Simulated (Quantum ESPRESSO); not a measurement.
# TlB (F-43m) in Quantum ESPRESSO: notebook

The runs below take TlB through single point, equation of state, with PBE+D3.

Everything below comes from runs of Quantum ESPRESSO 7.5. Logs are shortened: lines on timing, memory, paths and dates and some standing lists are left out, and cuts for length are marked.

## (1) The structure

Symmetry: F-43m, No. 216, cubic system. Conventional cell: a = 5.825 Å, b = 5.825 Å, c = 5.825 Å, α = 90.00°, β = 90.00°, γ = 90.00°. Tl (site symmetry -43m) has 4 B at 2.52 Å as nearest neighbours. Around B (site symmetry -43m) lie 4 Tl at 2.52 Å.

The cell was built by a generator and needn't be a form met in nature.

## (2) Single point, PBE+D3, 23.22 Å³/atom

File pw.in:

```
&CONTROL
  calculation = 'scf'
  prefix = 'pwscf'
  outdir = './tmp'
  pseudo_dir = './pseudo'
  tprnfor = .true.
  tstress = .true.
  disk_io = 'nowf'
/
&SYSTEM
  ibrav = 0
  nat = 2
  ntyp = 2
  ecutwfc = 82
  nbnd = 14
  occupations = 'smearing'
  smearing = 'mv'
  degauss = 0.00734986
  vdw_corr = 'grimme-d3'
  dftd3_version = 3
/
&ELECTRONS
  conv_thr = 4d-10
  electron_maxstep = 120
  mixing_beta = 0.5
/
ATOMIC_SPECIES
Tl   204.3800 Tl.upf
B     10.8100 B.upf
CELL_PARAMETERS angstrom
   0.0000000000    2.8528327747    2.8528327747
   2.8528327747    0.0000000000    2.8528327747
   2.8528327747    2.8528327747    0.0000000000
ATOMIC_POSITIONS crystal
Tl     0.7500000000    0.7500000000    0.7500000000
B      0.0000000000    0.0000000000    0.0000000000
K_POINTS automatic
8 8 8 0 0 0
```

Potentials or basis: unnamed-code NC SR PBE.

Command:

```console
OMP_NUM_THREADS=1 pw.x -in pw.in > pw.out
```

pw.out:

```text
[... set-up lines left out ...]
     Self-consistent Calculation

     iteration #  1     ecut=    82.00 Ry     beta= 0.50
     Davidson diagonalization with overlap
     ethr =  1.00E-02,  avg # of iterations =  9.7

     Threshold (ethr) on eigenvalues was too large:
     Diagonalizing with lowered threshold

     Davidson diagonalization with overlap
     c_bands:  1 eigenvalues not converged
     ethr =  4.37E-04,  avg # of iterations =  6.2

     total energy              =    -152.37454360 Ry
     estimated scf accuracy    <       0.07223756 Ry

     iteration #  2     ecut=    82.00 Ry     beta= 0.50
     Davidson diagonalization with overlap
     ethr =  4.51E-04,  avg # of iterations =  3.0

     total energy              =    -152.39496276 Ry
     estimated scf accuracy    <       0.00298642 Ry

     iteration #  3     ecut=    82.00 Ry     beta= 0.50
     Davidson diagonalization with overlap
     c_bands:  1 eigenvalues not converged
     c_bands:  1 eigenvalues not converged
     c_bands:  1 eigenvalues not converged
     c_bands:  1 eigenvalues not converged
     c_bands:  1 eigenvalues not converged
     c_bands:  1 eigenvalues not converged
     c_bands:  1 eigenvalues not converged
     ethr =  1.87E-05,  avg # of iterations = 15.0

     total energy              =    -152.39860766 Ry
     estimated scf accuracy    <       0.00094611 Ry

     iteration #  4     ecut=    82.00 Ry     beta= 0.50
     Davidson diagonalization with overlap
     ethr =  5.91E-06,  avg # of iterations =  6.2

     total energy              =    -152.39876167 Ry
     estimated scf accuracy    <       0.00014302 Ry

     iteration #  5     ecut=    82.00 Ry     beta= 0.50
     Davidson diagonalization with overlap
     ethr =  8.94E-07,  avg # of iterations =  5.3

     total energy              =    -152.39877950 Ry
     estimated scf accuracy    <       0.00001986 Ry

     iteration #  6     ecut=    82.00 Ry     beta= 0.50
     Davidson diagonalization with overlap
     ethr =  1.24E-07,  avg # of iterations =  5.6

     total energy              =    -152.39879351 Ry
     estimated scf accuracy    <       0.00000140 Ry

     iteration #  7     ecut=    82.00 Ry     beta= 0.50
     Davidson diagonalization with overlap
     ethr =  8.74E-09,  avg # of iterations =  5.8

     total energy              =    -152.39879571 Ry
     estimated scf accuracy    <       0.00000007 Ry

     iteration #  8     ecut=    82.00 Ry     beta= 0.50
     Davidson diagonalization with overlap
     ethr =  4.41E-10,  avg # of iterations =  7.3

     total energy              =    -152.39879579 Ry
     estimated scf accuracy    <       0.00000014 Ry

     iteration #  9     ecut=    82.00 Ry     beta= 0.50
     Davidson diagonalization with overlap
     ethr =  4.41E-10,  avg # of iterations =  2.4

     total energy              =    -152.39879584 Ry
     estimated scf accuracy    <       0.00000001 Ry

     iteration # 10     ecut=    82.00 Ry     beta= 0.50
     Davidson diagonalization with overlap
     ethr =  8.01E-11,  avg # of iterations =  5.0

     End of self-consistent calculation

          k = 0.0000 0.0000 0.0000 (  3839 PWs)   bands (ev):

    -4.4726  -4.4726  -4.4726  -4.1984  -4.1984  -3.0685   8.8224   8.8224
     8.8224   9.1157  12.9957  12.9958  12.9958  15.8102

          k = 0.0884 0.0884-0.0884 (  3888 PWs)   bands (ev):

    -4.4964  -4.4551  -4.4551  -4.1990  -4.1990  -2.8452   7.2479   8.5954
     8.5954   9.8817  12.6963  13.2757  13.2759  16.9928

          k = 0.1768 0.1768-0.1768 (  3912 PWs)   bands (ev):

    -4.5508  -4.4206  -4.4206  -4.1917  -4.1917  -2.1955   5.1105   8.1375
     8.1375   9.9384  13.1833  13.7230  13.7232  16.9007

          k = 0.2652 0.2652-0.2652 (  3903 PWs)   bands (ev):

    -4.6026  -4.4008  -4.4008  -4.1682  -4.1682  -1.2114   3.0811   7.7561
     7.7562   9.7736  13.8654  13.8655  14.0214  16.5713

          k =-0.3536-0.3536 0.3536 (  3906 PWs)   bands (ev):

    -4.6235  -4.3971  -4.3971  -4.1534  -4.1534  -0.4760   1.9772   7.6127
     7.6128   9.7054  13.8549  13.8550  14.3418  16.6484

          k = 0.1768 0.0000 0.0000 (  3903 PWs)   bands (ev):

    -4.5193  -4.4380  -4.4380  -4.2167  -4.1868  -2.7731   7.3079   8.2071
     8.2071  10.3219  11.9562  13.6810  13.6811  17.0418

          k = 0.2652 0.0884-0.0884 (  3934 PWs)   bands (ev):

    -4.5592  -4.4079  -4.3997  -4.2306  -4.1743  -2.2693   5.7195   7.6957
     7.7144  10.6333  11.9814  13.9769  14.2508  16.6255

          k = 0.3536 0.1768-0.1768 (  3924 PWs)   bands (ev):

    -4.5948  -4.3923  -4.3739  -4.2177  -4.1563  -1.3882   3.7406   7.1302
     7.3550  10.5614  12.7416  14.0533  14.4580  17.1463

          k =-0.2652-0.4419 0.4419 (  3936 PWs)   bands (ev):

    -4.6144  -4.3912  -4.3690  -4.1850  -4.1514  -0.4332   2.2268   6.6911
     7.3158  10.4795  12.9685  14.3262  14.6798  17.4048

          k =-0.1768-0.3536 0.3536 (  3927 PWs)   bands (ev):

    -4.6051  -4.3926  -4.3747  -4.1769  -4.1687  -0.7087   2.6241   6.5401
     7.5892  10.5014  13.1361  14.1397  14.4596  17.6348

          k =-0.0884-0.2652 0.2652 (  3913 PWs)   bands (ev):

    -4.5708  -4.3997  -4.3961  -4.2078  -4.1764  -1.7161   4.3934   6.7590
     8.0715  10.5829  13.2126  13.6467  13.8853  17.7808

          k = 0.0000-0.1768 0.1768 (  3905 PWs)   bands (ev):

    -4.5290  -4.4343  -4.4232  -4.2116  -4.1881  -2.4814   6.2092   7.4982
     8.5229  10.4116  12.5572  13.4480  13.7518  17.7233

          k = 0.3536 0.0000 0.0000 (  3928 PWs)   bands (ev):

    -4.6076  -4.3509  -4.3509  -4.2721  -4.1588  -1.9231   5.3706   7.1233
     7.1234  10.6503  11.2453  15.0540  15.0541  15.5641

          k = 0.4419 0.0884-0.0884 (  3940 PWs)   bands (ev):

    -4.6351  -4.3314  -4.3123  -4.2788  -4.1438  -1.1805   4.0259   6.3925
     6.7432  10.7454  11.4893  14.7052  15.5364  16.5624

          k =-0.1768-0.5303 0.5303 (  3931 PWs)   bands (ev):

    -4.6316  -4.3495  -4.3016  -4.2488  -4.1445  -0.2064   2.6113   5.5841
     6.7029  10.8270  12.3234  14.7577  15.4389  17.1504

          k =-0.0884-0.4419 0.4419 (  3929 PWs)   bands (ev):

    -4.6095  -4.3692  -4.3108  -4.2140  -4.1761   0.0134   2.3647   5.1417
     7.0166  10.9849  12.7435  14.8827  15.0449  17.5109

          k = 0.0000-0.3536 0.3536 (  3919 PWs)   bands (ev):

    -4.5862  -4.3856  -4.3449  -4.2076  -4.1868  -0.8917   3.5106   5.4107
     7.5663  11.0949  12.9956  13.9214  14.4977  18.0592

          k = 0.5303-0.0000 0.0000 (  3956 PWs)   bands (ev):

    -4.6801  -4.3337  -4.2579  -4.2579  -4.1306  -0.5792   3.2527   6.2905
     6.2905  10.2744  10.8711  15.6698  16.4943  16.4944

          k =-0.0884-0.6187 0.6187 (  3940 PWs)   bands (ev):

    -4.6820  -4.3422  -4.2448  -4.2391  -4.1301   0.3262   2.1889   5.5968
     6.1829  10.5025  11.1634  15.6356  16.6558  16.9710

          k = 0.0000-0.5303 0.5303 (  3927 PWs)   bands (ev):

    -4.6457  -4.3357  -4.2550  -4.2544  -4.1558   0.7510   1.8312   4.8443
     6.4586  10.7144  12.2971  15.6274  16.0242  16.5178

          k =-0.7071 0.0000 0.0000 (  3940 PWs)   bands (ev):

    -4.7076  -4.3602  -4.2175  -4.2175  -4.1188   1.0334   1.3543   5.9860
     5.9860  10.3564  10.4130  15.9987  17.2632  17.2633

          k = 0.3536 0.1768 0.0000 (  3925 PWs)   bands (ev):

    -4.5904  -4.3791  -4.3593  -4.2457  -4.1622  -1.6487   4.6626   6.4130
     7.5334  11.0531  12.0174  13.8506  14.8649  16.7801

          k =-0.2652-0.4419 0.6187 (  3927 PWs)   bands (ev):

    -4.6051  -4.3772  -4.3296  -4.2297  -4.1590  -0.7115   3.1571   5.7737
     7.0645  11.1899  12.5955  13.7517  15.3200  17.3778

          k =-0.1768-0.3536 0.5303 (  3926 PWs)   bands (ev):

    -4.6097  -4.3809  -4.3216  -4.2089  -4.1637  -0.0146   2.2016   5.6268
     6.8378  11.1945  12.6252  14.1967  15.5087  17.5054

          k =-0.1768-0.5303 0.7071 (  3944 PWs)   bands (ev):

    -4.6478  -4.3254  -4.3031  -4.2487  -4.1419  -0.3628   3.0227   5.6968
     6.2844  11.1423  11.5113  14.5698  16.3943  16.7749

          k =-0.0884-0.4419 0.6187 (  3940 PWs)   bands (ev):

    -4.6293  -4.3425  -4.2949  -4.2259  -4.1603   0.5088   2.0964   5.0693
     6.0985  11.3798  12.3529  14.5180  15.9721  17.0817

          k = 0.0000-0.3536 0.5303 (  3935 PWs)   bands (ev):

    -4.6090  -4.3654  -4.2931  -4.2217  -4.1775   0.1759   2.4463   4.9203
     6.4688  11.5289  12.7209  13.9613  15.9985  17.0986

          k =-0.7071 0.1768-0.0000 (  3940 PWs)   bands (ev):

    -4.6699  -4.3367  -4.2723  -4.2142  -4.1397   1.0555   1.4914   5.5470
     5.6830  11.1311  11.2377  15.6763  15.9720  17.3985

          k =-0.7071 0.3536 0.0000 (  3972 PWs)   bands (ev):

    -4.6188  -4.3401  -4.3087  -4.2020  -4.1740   1.0785   1.6445   5.1540
     5.4246  11.9537  12.5455  14.3992  15.2105  17.5711

     the Fermi energy is     6.6116 ev

!    total energy              =    -152.39879584 Ry
     estimated scf accuracy    <          1.3E-10 Ry
     smearing contrib. (-TS)   =       0.00020263 Ry
     internal energy E=F+TS    =    -152.39899847 Ry

     The total energy is F=E-TS. E is the sum of the following terms:
     one-electron contribution =     -31.21511360 Ry
     hartree contribution      =      26.67103840 Ry
     xc contribution           =     -66.34455647 Ry
     ewald contribution        =     -81.49180286 Ry
     DFT-D3 Dispersion         =      -0.01856395 Ry

     convergence has been achieved in  10 iterations

     Forces acting on atoms (cartesian axes, Ry/au):

     atom    1 type  1   force =     0.00000000    0.00000000   -0.00000000
     atom    2 type  2   force =    -0.00000000   -0.00000000    0.00000000

     Total force =     0.000000     Total SCF correction =     0.000000

     Computing stress (Cartesian axis) and pressure

          total   stress  (Ry/bohr**3)                   (kbar)     P=      -57.10
  -0.00038813   0.00000000   0.00000000          -57.10        0.00        0.00
   0.00000000  -0.00038813   0.00000000            0.00      -57.10        0.00
   0.00000000   0.00000000  -0.00038813            0.00        0.00      -57.10

=------------------------------------------------------------------------------=
   JOB DONE.
=------------------------------------------------------------------------------=
```

It took 28 s on 1 thread of Intel Xeon Platinum 8488C (Sapphire Rapids), shared host; peak memory 0.11 GiB.

Results:

| Quantity | Value |
| --- | --- |
| Free energy | -2073.4912 eV |
| Pressure | -5.7 GPa |
| Band gap on the k mesh | none (metal or under the smearing width) |

Caveat: pairwise dispersion overbinds metals, which lowers pressure and volume.

## (3) Single point, PBE+D3, 23.71 Å³/atom

Edit pw.in of step 2 so:

```diff
@@ -30,5 +30,5 @@
 CELL_PARAMETERS angstrom
-   0.0000000000    2.8528327747    2.8528327747
-   2.8528327747    0.0000000000    2.8528327747
-   2.8528327747    2.8528327747    0.0000000000
+   0.0000000000    2.8729238083    2.8729238083
+   2.8729238083    0.0000000000    2.8729238083
+   2.8729238083    2.8729238083    0.0000000000
 ATOMIC_POSITIONS crystal
```

Potentials or basis: unnamed-code NC SR PBE.

Command:

```console
OMP_NUM_THREADS=1 pw.x -in pw.in > pw.out
```

It took 31 s on 1 thread of Intel Xeon Platinum 8488C (Sapphire Rapids), shared host; peak memory 0.11 GiB.

Results (log left out):

- Free energy: -2073.4543 eV
- Pressure: -6.3 GPa
- Band gap on the k mesh: none (metal or under the smearing width)

Caveat: pairwise dispersion overbinds metals, which lowers pressure and volume.

## (4) Single point, PBE+D3, 24.21 Å³/atom

Edit pw.in of step 3 so:

```diff
@@ -30,5 +30,5 @@
 CELL_PARAMETERS angstrom
-   0.0000000000    2.8729238083    2.8729238083
-   2.8729238083    0.0000000000    2.8729238083
-   2.8729238083    2.8729238083    0.0000000000
+   0.0000000000    2.8927377021    2.8927377021
+   2.8927377021    0.0000000000    2.8927377021
+   2.8927377021    2.8927377021    0.0000000000
 ATOMIC_POSITIONS crystal
```

Command:

```console
OMP_NUM_THREADS=1 pw.x -in pw.in > pw.out
```

It took 33 s on 1 thread of Intel Xeon Platinum 8488C (Sapphire Rapids), shared host; peak memory 0.11 GiB.

The run converged. Its results:

```
Free energy            : -2073.4144 eV
Pressure               : -6.7 GPa
Band gap on the k mesh : none (metal or under the smearing width)
```

Caveat: pairwise dispersion overbinds metals, which lowers pressure and volume.

## (5) Single point, PBE+D3, 24.70 Å³/atom

Edit pw.in of step 4 so:

```diff
@@ -30,5 +30,5 @@
 CELL_PARAMETERS angstrom
-   0.0000000000    2.8927377021    2.8927377021
-   2.8927377021    0.0000000000    2.8927377021
-   2.8927377021    2.8927377021    0.0000000000
+   0.0000000000    2.9122838200    2.9122838200
+   2.9122838200    0.0000000000    2.9122838200
+   2.9122838200    2.9122838200    0.0000000000
 ATOMIC_POSITIONS crystal
```

Command:

```console
OMP_NUM_THREADS=1 pw.x -in pw.in > pw.out
```

Run time: 32 s. Hardware: 1 thread of Intel Xeon Platinum 8488C (Sapphire Rapids), shared host; peak memory 0.11 GiB.

Results (log left out):

```yaml
Free_energy: -2073.3720 eV
Pressure: -7.1 GPa
Band_gap_on_the_k_mesh: none (metal or under the smearing width)
```

Caveat: pairwise dispersion overbinds metals, which lowers pressure and volume.

## (6) Single point, PBE+D3, 25.19 Å³/atom

Edit pw.in of step 5 so:

```diff
@@ -30,5 +30,5 @@
 CELL_PARAMETERS angstrom
-   0.0000000000    2.9122838200    2.9122838200
-   2.9122838200    0.0000000000    2.9122838200
-   2.9122838200    2.9122838200    0.0000000000
+   0.0000000000    2.9315710299    2.9315710299
+   2.9315710299    0.0000000000    2.9315710299
+   2.9315710299    2.9315710299    0.0000000000
 ATOMIC_POSITIONS crystal
```

Potentials or basis: unnamed-code NC SR PBE.

Command:

```console
OMP_NUM_THREADS=1 pw.x -in pw.in > pw.out
```

It took 30 s on 1 thread of Intel Xeon Platinum 8488C (Sapphire Rapids), shared host; peak memory 0.11 GiB.

Results (log left out):

```
Free energy            : -2073.3276 eV
Pressure               : -7.3 GPa
Band gap on the k mesh : none (metal or under the smearing width)
```

Caveat: pairwise dispersion overbinds metals, which lowers pressure and volume.

## (7) Single point, PBE+D3, 25.69 Å³/atom

Edit pw.in of step 6 so:

```diff
@@ -30,5 +30,5 @@
 CELL_PARAMETERS angstrom
-   0.0000000000    2.9315710299    2.9315710299
-   2.9315710299    0.0000000000    2.9315710299
-   2.9315710299    2.9315710299    0.0000000000
+   0.0000000000    2.9506077388    2.9506077388
+   2.9506077388    0.0000000000    2.9506077388
+   2.9506077388    2.9506077388    0.0000000000
 ATOMIC_POSITIONS crystal
```

Command:

```console
OMP_NUM_THREADS=1 pw.x -in pw.in > pw.out
```

Run time: 32 s. Hardware: 1 thread of Intel Xeon Platinum 8488C (Sapphire Rapids), shared host; peak memory 0.11 GiB.

Results (log left out):

* Free energy: -2073.2816 eV
* Pressure: -7.6 GPa
* Band gap on the k mesh: none (metal or under the smearing width)

Caveat: pairwise dispersion overbinds metals, which lowers pressure and volume.

## (8) Single point, PBE+D3, 26.18 Å³/atom

Edit pw.in of step 7 so:

```diff
@@ -30,5 +30,5 @@
 CELL_PARAMETERS angstrom
-   0.0000000000    2.9506077388    2.9506077388
-   2.9506077388    0.0000000000    2.9506077388
-   2.9506077388    2.9506077388    0.0000000000
+   0.0000000000    2.9694019254    2.9694019254
+   2.9694019254    0.0000000000    2.9694019254
+   2.9694019254    2.9694019254    0.0000000000
 ATOMIC_POSITIONS crystal
```

Command:

```console
OMP_NUM_THREADS=1 pw.x -in pw.in > pw.out
```

It took 37 s on 1 thread of Intel Xeon Platinum 8488C (Sapphire Rapids), shared host; peak memory 0.11 GiB.

The run converged. Its results:

* Free energy: -2073.2344 eV
* Pressure: -7.8 GPa
* Band gap on the k mesh: none (metal or under the smearing width)

Caveat: pairwise dispersion overbinds metals, which lowers pressure and volume.

## (9) Equation of state, PBE+D3

Potentials or basis: unnamed-code NC SR PBE.

No new run: the results of the series are fitted here.

What came out:

* Equilibrium volume: outside the volumes run

Energy against volume, from the lowest point:
```csv
volume (Å³/atom),energy (meV/atom)
23.218,0.00
23.712,18.45
24.206,38.41
24.700,59.61
25.194,81.81
25.688,104.81
26.182,128.43
```

Spin-orbit coupling is left out, which matters for the levels of Tl.

## (10) The reference run

An earlier run on the cell as given: functional PBE; potentials or basis SSSP 1.3 efficiency PBE; cutoff 748 eV; density cutoff 5987 eV; k mesh 8 × 8 × 8; occupations fermi-dirac, width 0.05 eV; no spin polarisation.

* Pressure: -6.6 GPa
* Band gap on the k mesh: none (metal or under the smearing width)
